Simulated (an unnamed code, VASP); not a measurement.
# ZrS2: VASP beside the unnamed code

POSCAR

```
ZrS2
1.0
    1.8697165592      1.0794813588      6.0215564273
   -1.8697165592      1.0794813588      6.0215564273
    0.0000000000     -2.1589627176      6.0215564273
Zr S
1 2
Direct
   -0.0001070085     -0.0001070085     -0.0001070085
    0.4177055994      0.4177055994      0.4177055994
    0.2490680757      0.2490680757      0.2490680757
```

File INCAR.step1:

```
SYSTEM = ZrS2
PREC = Accurate ; ENCUT = 520
ISMEAR = -1 ; SIGMA = 0.02
LREAL = .False. ; LASPH = .True.
NELM = 100 ; NBANDS = 19
GGA = PE ; ALGO = Normal
EDIFF = 1E-4 ; LWAVE = .True.
LCHARG = .False.
```

The input INCAR.step2:

```
SYSTEM = ZrS2
PREC = Accurate ; ENCUT = 520
EDIFF = 1E-6 ; ISMEAR = -1
SIGMA = 0.02 ; LREAL = .False.
LASPH = .True. ; NELM = 100
ALGO = Normal ; ISIF = 2
LWAVE = .False. ; LCHARG = .False.
METAGGA = R2SCAN ; LMIXTAU = .True.
NBANDS = 19 ; ISTART = 1
```

The input KPOINTS:

```
regular mesh
0
Gamma
  8 8 8
  0 0 0
```

Input for the unnamed code:

```yaml
crystal:
  lattice:
    - [1.8697165592, 1.0794813588, 6.0215564273]
    - [-1.8697165592, 1.0794813588, 6.0215564273]
    - [0.0, -2.1589627176, 6.0215564273]
  atoms:
    - { symbol: Zr, position: [-0.0001070085, -0.0001070085, -0.0001070085] }
    - { symbol: S, position: [0.4177055994, 0.4177055994, 0.4177055994] }
    - { symbol: S, position: [0.2490680757, 0.2490680757, 0.2490680757] }
kpoints:
  mp_grid: { grid: [8, 8, 8] }
  band_path:
    path:
      - [0.0, 0.0, 0.0]
      - [-0.5, -0.5, -0.5]
      - [-0.5, -0.1851945192, -0.8148054808]
      - [-0.1851945192, 0.1851945192, -0.5]
      - [0.0, 0.0, -0.5]
      - [0.0, 0.3425972596, -0.3425972596]
      - [-0.3425972596, 0.0, -0.6574027404]
      - [-0.5, 0.0, -0.5]
      - [0.0, 0.0, -0.35]
      - [0.286458, 0.5, -0.286458]
    npoints: 1
hamiltonian:
  xc: r2scan
scf:
  occupations: { method: fermi_dirac, width: 0.02 }
  n_extra_bands: 4
output:
  forces: true
  stress: true
  eigenvalues: true
  write_density: true
  write_potential: true
  elf: true
  volumetric_format: npy
```

Change from the starting cell: epitaxial_xy strain +4.9%.

Alike in both runs: task single point; functional r2SCAN; k mesh 8 × 8 × 8; occupations fermi-dirac, width 0.02 eV; no spin polarisation.

|  | VASP | unnamed code |
| --- | --- | --- |
| version | VASP 6.6.1 | unnamed code |
| potentials or method | VASP PAW PBE potentials, release 64 (Zr_sv, S) | plane waves, PAW |
| plane-wave cutoff (eV) | 520 | 500 |
| valence electrons in the cell | 24 | 24 |

```csv
,VASP,unnamed code,unnamed code less VASP
pressure (GPa),-4.9,-4.9,+0.07
largest component of the traceless stress (GPa),5.63,5.63,+0.003
rms of the force components (eV/Å),0.023,0.020,-0.0034
```

Atom by atom the forces differ by 0.003 eV/Å (rms over components).

Caveats: the PAW data sets were made with another functional, which shifts forces and pressure a little (VASP). A k mesh can miss the band edges.

Run times:

- unnamed code: 7.1 s of wall time on 4 threads (processor not recorded), started by `dft run input.yaml --threads 4 --pin off --max-ram 3686MiB --backend cpu --events-out ev --progress --plain --runs-dir out`.

Each run was timed once on a shared host, so it is rough. A time includes anything else that the run computed. The unnamed code was a development build. These times show the scale of the cost.
